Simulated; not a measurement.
The calculation used DFT PBE, scalar-relativistic, plane waves, PAW. All cells share a 420 eV cutoff and Γ-centred k meshes spaced at most about 0.3 Å⁻¹ (about 0.25 or finer for metals, 2π included). No spin polarisation in the final relaxations.

All energies are static (0 K, no zero-point motion). All come from trial cells, and lower structures may exist.

Question: Which of these relaxed structures of HfCl5 is the lowest in energy?
A.

```
CELL_PARAMETERS angstrom
3.45671 1.99573 3.30980
-3.45671 1.99573 3.30980
0.00000 -3.99147 3.30980
ATOMIC_POSITIONS crystal
Hf 0.00000 0.00000 0.00000
Cl 0.00000 0.00000 0.50000
Cl 0.50000 0.00000 0.00000
Cl 0.00000 0.50000 0.00000
Cl 0.60100 0.60100 0.60100
Cl 0.39900 0.39900 0.39900
```

B.

```
CELL_PARAMETERS angstrom
8.18457 0.00000 0.00000
-4.09229 7.08805 0.00000
0.00000 0.00000 3.15989
ATOMIC_POSITIONS crystal
Hf 0.00000 0.00000 0.50000
Cl 0.00000 0.76751 0.00000
Cl 0.33333 0.66667 0.50000
Cl 0.76751 0.00000 0.00000
Cl 0.66667 0.33333 0.50000
Cl 0.23249 0.23249 0.00000
```

C.

```
CELL_PARAMETERS angstrom
2.82473 1.63086 7.29939
-2.82473 1.63086 7.29939
0.00000 -3.26172 7.29939
ATOMIC_POSITIONS crystal
Hf 0.50000 0.50000 0.50000
Cl 0.00000 0.00000 0.50000
Cl 0.50000 0.00000 0.00000
Cl 0.00000 0.50000 0.00000
Cl 0.39341 0.39341 0.39341
Cl 0.60659 0.60659 0.60659
```

Answer: C. It has space group R-3m (No. 166); the next, B, with space group P-62m (No. 189), lies 38 meV/atom higher. Counting Cl atoms around Hf (those within 1.25 times the shortest such distance or 1.15 times the sum of covalent radii; a plus sign parts nearer from farther groups), the lowest has Hf 2+6 and the next has Hf 6.

Weakly bound directions are ill-defined at this level, which has no dispersion term (R-3m at 33.6 Å³/atom, P-62m), and this can change margins and order among such cells. These runs have no spin–orbit coupling, which can matter for Hf. In R-3m at 33.6 Å³/atom, P-62m, R-3m at 22.8 Å³/atom an odd number of electrons in the primitive cell allows no gap without spin; a larger cell or a magnetic state could open one. A magnetic state wasn't ruled out in cells without spin, among them R-3m at 33.6 Å³/atom, P-62m. Cells relaxed within their symmetry can be saddle points. Some types were kept out of the candidates beforehand, so the set may lack a known form.

Run times: 3 of the runs behind this (PBE cell relaxation; inputs of 6 atoms) took 1.8 to 6.6 min of wall time each, on one thread of AMD EPYC (Zen 3). Launch command: `dft run input.yaml --threads 1 --pin off --max-ram 2560MiB --backend cpu --events-out ev --progress --plain --runs-dir out`. The hosts were shared, and the program was a development build.
